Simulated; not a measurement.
# Graphite under LDA: testing the k-point mesh, part 2 of 2

A convergence test of the k-point mesh. The geometry was relaxed under LDA beforehand and stays fixed; 8 values are run, from 2×2×1 to 21×21×7. Wanted are the values from which on the energy stays within 10 and 1 meV/atom, and the pressure within 0.5 GPa, of the last run. Within the series other settings stay, but some runs also write fields, which adds to their time. Spin polarisation is left out.

DFT LDA, plane waves with PAW, scalar-relativistic.

### Step 5. With a k-mesh of 7×7×3

The run at 7×7×3.

input.yaml

```yaml
crystal:
  lattice:
    - [2.4449954633, 0.0, 0.0]
    - [-1.2224977317, 2.1174281834, 0.0]
    - [0.0, 0.0, 6.6104633561]
  atoms:
    - { symbol: C, position: [1.0, 1.0, 0.25] }
    - { symbol: C, position: [0.0, 0.0, 0.75] }
    - { symbol: C, position: [0.3333333333, 0.6666666667, 0.25] }
    - { symbol: C, position: [0.6666666667, 0.3333333333, 0.75] }
hamiltonian:
  xc: lda
  pseudopotentials:
    kind: paw
    paw:
      C: "pseudopotentials/C.paw"
basis:
  ecutwfc: 420
  fft_grid_basis: typed
kpoints:
  mp_grid: { grid: [7, 7, 3], shift: [0, 0, 0] }
magnetization:
  spin_polarized: false
scf:
  occupations: { method: fermi_dirac, width: 0.05 }
  lower_state_search: "off"
output:
  stress: true
```

The run is started by

```console
dft run input.yaml --threads 2 --pin off --max-ram 5120MiB --backend cpu --events-out ev --progress --plain --runs-dir out
```

The log of the run (excerpt; [...] marks lines left out):

```text
Warning: <dir> the record states the generating functional pbe (its physics header spells it `PBE`), which answers neither for hamiltonian.xc's functional nor for the lda family's — results may be inconsistent (PPs are generated against a specific XC)
Warning: RAYON_NUM_THREADS=2 ignored (pool sized by the plan → 2); use --threads N
[...]
Pseudopotentials: kind: paw
Pseudopotential: C, paw, valence charge 4, recommended cutoff 420 eV (normal), <dir>
Functional definition: SPW92
[...]
Crystal: 4 atoms, lattice volume = 34.223 Å³
Basis set: ecut = 420 eV, 653 PW (Γ)
Bands: 12, of which v1, the nominal top of the filled ones, is band 8 counted from 1 (7 counted from 0)
Symmetry: 24 space group operations
Space group: P63/mmc (ITA 194), of the structure as read, at distance tolerance 3.2e-5 Å
k-points: 16 of 147
[...]
SCF iter   1: F=—  HF=-971.955376 eV  |F-HF|=—  |Δ(HF+E_count)|=         —  Δρ=5.96e-3  dr2=4.34e-3  ethr=1.77e-3  ⟨swp⟩=5.1  Hψ=1022  notcnv=0
[...]
SCF iter   6: F=-971.954883 eV  HF=-971.954883 eV  |F-HF|=7.17e-10  |Δ(HF+E_count)|=   1.45e-8  Δρ=2.82e-6  dr2=8.36e-10  ethr=3.06e-10  ⟨swp⟩=2.2  Hψ=709  notcnv=0
[...]
SCF converged after 6 iterations
Free energy (F): -971.954883 eV
[...]
E sigma→0 (E₀):  -971.954883 eV
Fermi energy:    7.189397 eV
[...]
--- Stress (GPa, compression-positive) ---
       -0.292112      -0.000000       0.000000
       -0.000000      -0.292112       0.000000
        0.000000       0.000000       0.455243
  P = ⅓ Tr σ = -0.0430 GPa (-0.430 kbar)
```

Wall time 0.35 s (2 threads of Arm Neoverse V1, shared host); peak memory 0.24 GiB.

### Step 6. With a k-mesh of 9×9×3

The run at 9×9×3.

Edit input.yaml of step 5 so:

```diff
@@ -20,3 +20,3 @@
 kpoints:
-  mp_grid: { grid: [7, 7, 3], shift: [0, 0, 0] }
+  mp_grid: { grid: [9, 9, 3], shift: [0, 0, 0] }
 magnetization:
```

The run is started by

```console
dft run input.yaml --threads 2 --pin off --max-ram 5120MiB --backend cpu --events-out ev --progress --plain --runs-dir out
```

The log of the run (excerpt; [...] marks lines left out):

```text
Warning: <dir> the record states the generating functional pbe (its physics header spells it `PBE`), which answers neither for hamiltonian.xc's functional nor for the lda family's — results may be inconsistent (PPs are generated against a specific XC)
Warning: RAYON_NUM_THREADS=2 ignored (pool sized by the plan → 2); use --threads N
[...]
Pseudopotentials: kind: paw
Pseudopotential: C, paw, valence charge 4, recommended cutoff 420 eV (normal), <dir>
Functional definition: SPW92
[...]
Crystal: 4 atoms, lattice volume = 34.223 Å³
Basis set: ecut = 420 eV, 653 PW (Γ)
Bands: 12, of which v1, the nominal top of the filled ones, is band 8 counted from 1 (7 counted from 0)
Symmetry: 24 space group operations
Space group: P63/mmc (ITA 194), of the structure as read, at distance tolerance 3.2e-5 Å
k-points: 24 of 243
[...]
SCF iter   1: F=—  HF=-971.919170 eV  |F-HF|=—  |Δ(HF+E_count)|=         —  Δρ=5.98e-3  dr2=4.42e-3  ethr=1.77e-3  ⟨swp⟩=5.3  Hψ=1538  notcnv=0
[...]
SCF iter   6: F=-971.918620 eV  HF=-971.918620 eV  |F-HF|=1.55e-9  |Δ(HF+E_count)|=   2.60e-9  Δρ=2.55e-6  dr2=2.02e-9  ethr=6.11e-11  ⟨swp⟩=2.0  Hψ=1051  notcnv=0
[...]
SCF converged after 6 iterations
Free energy (F): -971.918620 eV
[...]
E sigma→0 (E₀):  -971.916926 eV
Entropy (-TS):   -0.003388 eV (-0.847 meV/atom)
Fermi energy:    7.028477 eV
[...]
--- Stress (GPa, compression-positive) ---
        0.125510      -0.000000       0.000000
       -0.000000       0.125510       0.000000
        0.000000       0.000000      -0.056278
  P = ⅓ Tr σ = 0.0649 GPa (0.649 kbar)
```

It took 0.43 s on 2 threads of Arm Neoverse V1, shared host; peak memory 0.25 GiB.

### Step 7. With a k-mesh of 12×12×4

The run at 12×12×4.

Edit input.yaml of step 6 so:

```diff
@@ -20,3 +20,3 @@
 kpoints:
-  mp_grid: { grid: [9, 9, 3], shift: [0, 0, 0] }
+  mp_grid: { grid: [12, 12, 4], shift: [0, 0, 0] }
 magnetization:
```

The run is started by

```console
dft run input.yaml --threads 2 --pin off --max-ram 5120MiB --backend cpu --events-out ev --progress --plain --runs-dir out
```

The log of the run (excerpt; [...] marks lines left out):

```text
Warning: <dir> the record states the generating functional pbe (its physics header spells it `PBE`), which answers neither for hamiltonian.xc's functional nor for the lda family's — results may be inconsistent (PPs are generated against a specific XC)
Warning: RAYON_NUM_THREADS=2 ignored (pool sized by the plan → 2); use --threads N
[...]
Pseudopotentials: kind: paw
Pseudopotential: C, paw, valence charge 4, recommended cutoff 420 eV (normal), <dir>
Functional definition: SPW92
[...]
Crystal: 4 atoms, lattice volume = 34.223 Å³
Basis set: ecut = 420 eV, 653 PW (Γ)
Bands: 12, of which v1, the nominal top of the filled ones, is band 8 counted from 1 (7 counted from 0)
Symmetry: 24 space group operations
Space group: P63/mmc (ITA 194), of the structure as read, at distance tolerance 3.2e-5 Å
k-points: 57 of 576
[...]
SCF iter   1: F=—  HF=-971.928616 eV  |F-HF|=—  |Δ(HF+E_count)|=         —  Δρ=5.98e-3  dr2=4.43e-3  ethr=1.77e-3  ⟨swp⟩=5.2  Hψ=3652  notcnv=0
[...]
SCF iter   6: F=-971.928000 eV  HF=-971.928000 eV  |F-HF|=7.86e-10  |Δ(HF+E_count)|=   1.23e-8  Δρ=2.23e-6  dr2=1.12e-9  ethr=2.94e-10  ⟨swp⟩=2.4  Hψ=2545  notcnv=0
[...]
SCF converged after 6 iterations
Free energy (F): -971.928000 eV
[...]
E sigma→0 (E₀):  -971.926812 eV
Entropy (-TS):   -0.002377 eV (-0.594 meV/atom)
Fermi energy:    7.028563 eV
[...]
--- Stress (GPa, compression-positive) ---
        0.000465      -0.000000       0.000000
       -0.000000       0.000465       0.000000
        0.000000       0.000000       0.094687
  P = ⅓ Tr σ = 0.0319 GPa (0.319 kbar)
```

Run time: 0.74 s. Hardware: 2 threads of Arm Neoverse V1, shared host; peak memory 0.28 GiB.

### Step 8. With a k-mesh of 16×16×5

The run at 16×16×5.

Edit input.yaml of step 7 so:

```diff
@@ -20,3 +20,3 @@
 kpoints:
-  mp_grid: { grid: [12, 12, 4], shift: [0, 0, 0] }
+  mp_grid: { grid: [16, 16, 5], shift: [0, 0, 0] }
 magnetization:
```

The run is started by

```console
dft run input.yaml --threads 2 --pin off --max-ram 5120MiB --backend cpu --events-out ev --progress --plain --runs-dir out
```

The log of the run (excerpt; [...] marks lines left out):

```text
Warning: <dir> the record states the generating functional pbe (its physics header spells it `PBE`), which answers neither for hamiltonian.xc's functional nor for the lda family's — results may be inconsistent (PPs are generated against a specific XC)
Warning: RAYON_NUM_THREADS=2 ignored (pool sized by the plan → 2); use --threads N
[...]
Pseudopotentials: kind: paw
Pseudopotential: C, paw, valence charge 4, recommended cutoff 420 eV (normal), <dir>
Functional definition: SPW92
[...]
Crystal: 4 atoms, lattice volume = 34.223 Å³
Basis set: ecut = 420 eV, 653 PW (Γ)
Bands: 12, of which v1, the nominal top of the filled ones, is band 8 counted from 1 (7 counted from 0)
Symmetry: 24 space group operations
Space group: P63/mmc (ITA 194), of the structure as read, at distance tolerance 3.2e-5 Å
k-points: 90 of 1280
[...]
SCF iter   1: F=—  HF=-971.934863 eV  |F-HF|=—  |Δ(HF+E_count)|=         —  Δρ=6.00e-3  dr2=4.45e-3  ethr=1.77e-3  ⟨swp⟩=5.4  Hψ=5819  notcnv=0
[...]
SCF iter   6: F=-971.934245 eV  HF=-971.934245 eV  |F-HF|=4.05e-10  |Δ(HF+E_count)|=   3.97e-9  Δρ=2.69e-6  dr2=8.15e-10  ethr=6.25e-10  ⟨swp⟩=4.0  Hψ=3440  notcnv=0
[...]
SCF converged after 6 iterations
Free energy (F): -971.934245 eV
[...]
E sigma→0 (E₀):  -971.934215 eV
Entropy (-TS):   -0.000060 eV (-0.015 meV/atom)
Fermi energy:    7.090827 eV
[...]
--- Stress (GPa, compression-positive) ---
       -0.097202      -0.000000       0.000000
       -0.000000      -0.097202       0.000000
        0.000000       0.000000       0.247644
  P = ⅓ Tr σ = 0.0177 GPa (0.177 kbar)
```

It took 1.2 s on 2 threads of Arm Neoverse V1, shared host; peak memory 0.29 GiB.

### Step 9. With a k-mesh of 21×21×7

The run at 21×21×7.

Edit input.yaml of step 8 so:

```diff
@@ -20,3 +20,3 @@
 kpoints:
-  mp_grid: { grid: [16, 16, 5], shift: [0, 0, 0] }
+  mp_grid: { grid: [21, 21, 7], shift: [0, 0, 0] }
 magnetization:
```

The run is started by

```console
dft run input.yaml --threads 2 --pin off --max-ram 5120MiB --backend cpu --events-out ev --progress --plain --runs-dir out
```

The log of the run (excerpt; [...] marks lines left out):

```text
Warning: <dir> the record states the generating functional pbe (its physics header spells it `PBE`), which answers neither for hamiltonian.xc's functional nor for the lda family's — results may be inconsistent (PPs are generated against a specific XC)
Warning: RAYON_NUM_THREADS=2 ignored (pool sized by the plan → 2); use --threads N
[...]
Pseudopotentials: kind: paw
Pseudopotential: C, paw, valence charge 4, recommended cutoff 420 eV (normal), <dir>
Functional definition: SPW92
[...]
Crystal: 4 atoms, lattice volume = 34.223 Å³
Basis set: ecut = 420 eV, 653 PW (Γ)
Bands: 12, of which v1, the nominal top of the filled ones, is band 8 counted from 1 (7 counted from 0)
Symmetry: 24 space group operations
Space group: P63/mmc (ITA 194), of the structure as read, at distance tolerance 3.2e-5 Å
k-points: 192 of 3087
[...]
SCF iter   1: F=—  HF=-971.934233 eV  |F-HF|=—  |Δ(HF+E_count)|=         —  Δρ=5.99e-3  dr2=4.45e-3  ethr=1.77e-3  ⟨swp⟩=5.4  Hψ=12393  notcnv=0
[...]
SCF iter   6: F=-971.933639 eV  HF=-971.933639 eV  |F-HF|=1.36e-10  |Δ(HF+E_count)|=   9.31e-9  Δρ=1.62e-6  dr2=3.52e-10  ethr=2.05e-10  ⟨swp⟩=2.5  Hψ=8647  notcnv=0
[...]
SCF converged after 6 iterations
Free energy (F): -971.933639 eV
[...]
E sigma→0 (E₀):  -971.933308 eV
Entropy (-TS):   -0.000662 eV (-0.166 meV/atom)
Fermi energy:    7.029669 eV
[...]
--- Stress (GPa, compression-positive) ---
       -0.062539      -0.000000       0.000000
       -0.000000      -0.062539       0.000000
        0.000000       0.000000       0.163641
  P = ⅓ Tr σ = 0.0129 GPa (0.129 kbar)
```

It took 2.1 s on 2 threads of Arm Neoverse V1, shared host; peak memory 0.32 GiB.

### Step 10. The series

Differences are taken from the run at 21×21×7.

```
 k-mesh  k-points  E(σ → 0) (meV/atom)  P (GPa)  SCF cycles  CPU time
  2×2×1         2              1015.97    11.43           6     0.3 s
  4×4×2         8               -16.18    -0.52           6    0.49 s
  5×5×2        10                 8.83     0.10           6    0.56 s
  7×7×3        16                -5.39    -0.04           6    0.56 s
  9×9×3        24                 4.10     0.06           6     0.7 s
12×12×4        57                 1.62     0.03           6     1.3 s
16×16×5        90                -0.23     0.02           6     2.2 s
21×21×7       192                 0.00     0.01           6     4.1 s
```

### Step 11. Results

The summary covers parts 1 to 2.

```
                                    quantity            value
E(σ → 0) stays within 10 meV/atom of 21×21×7    from 5×5×2 on
            E(σ → 0) stays within 1 meV/atom  from 16×16×5 on
               pressure stays within 0.5 GPa    from 5×5×2 on
                         pressure at 21×21×7         0.01 GPa
             CPU time, dearest over cheapest               14
```

What this shows: The far end, 2×2×1, lies +1016 meV/atom and +11.4 GPa from the yardstick. The error changes sign along the series: k-point sums are not variational. 1 meV/atom needs 16×16×5. A Fermi surface needs many points. The last mesh is only the yardstick of this series and isn't shown to be converged. The cell taken over is 3 % smaller than the measured one (8.82 Å³/atom, COD).
